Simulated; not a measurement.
Here is an unrelaxed guess for Sc₃Ge.

```yaml
crystal:
  lattice:
    - [0.00000, 3.33003, 3.33003]
    - [3.33003, 0.00000, 3.33003]
    - [3.33003, 3.33003, 0.00000]
  atoms:
    - { symbol: Sc, position: [0.00000, 0.00000, 0.00000] }
    - { symbol: Sc, position: [0.25000, 0.25000, 0.25000] }
    - { symbol: Sc, position: [0.75000, 0.75000, 0.75000] }
    - { symbol: Ge, position: [0.50000, 0.50000, 0.50000] }
```

Method: DFT PBE, scalar-relativistic, plane waves, PAW. Plane waves to 420 eV, a k mesh through Γ of 4×4×4 on the computed 4-atom cell and Gaussian smearing (0.10 eV); no spin polarisation.

Formation energies are uncorrected and refer to the elements' standard structures at the same level.

Task: How far from equilibrium is it?

Result: The pressure is 8.5 GPa (it wants to expand), the largest force is 0.00 eV/Å (symmetry fixes the atoms), and the energy is −0.15 eV/atom against the elements. The shortest distance is 2.88 Å.

Task: Is it a good guess?

Result: A fair one: relaxing gains under 0.1 eV/atom (the start's value is from the coarse mesh, so the gain is rough) in 8 ionic steps and ends at −0.21 eV/atom on the finer mesh. The symmetry stays Fm-3m (No. 225). The end has the BiF3 (D0_3) type. The volume per atom grows by 11.4 %, from 18.5 to 20.6 Å³. The shortest distance goes from 2.88 Å (Sc–Ge and Sc–Sc) to 2.99 Å (Sc–Ge and Sc–Sc). Conventional cell: a = 6.904 Å. Sc on a site of symmetry m-3m is surrounded by 8 Sc at 2.99 Å and 6 Ge at 3.45 Å; Sc on a site of symmetry -43m has 4 Ge at 2.99 Å, 4 Sc at 2.99 Å and 6 Sc at 3.45 Å; Ge has 8 Sc at 2.99 Å and 6 Sc at 3.45 Å.

The last run used collinear spin, a 12×12×12 mesh for its 4-atom cell and Gaussian smearing of 0.10 eV. The magnetic state reached may not be the lowest. The relaxation can't lower the symmetry of the start, and the grade says only how near the guess is to its own end. A structure relaxed within its symmetry needn't be a true minimum. Another cell of Sc3Ge relaxed alike, in Pm-3m, lies 190 meV/atom lower, so this cell isn't the stable form at this level.

Wall-clock times with 4 atoms in the input, where recorded: PBE single point (2 runs), 1.4 to 6.1 s each; PBE cell relaxation (3 runs), 6.3 s to 5.1 min each. They ran on one thread of Arm Neoverse V1. Launch command: `dft run input.yaml --threads 1 --pin off --max-ram 2560MiB --backend cpu --events-out ev --progress --plain --runs-dir out`. The times give a sense of scale, and aren't a controlled comparison. The hosts were shared, so the times are rough. The program was a development build.
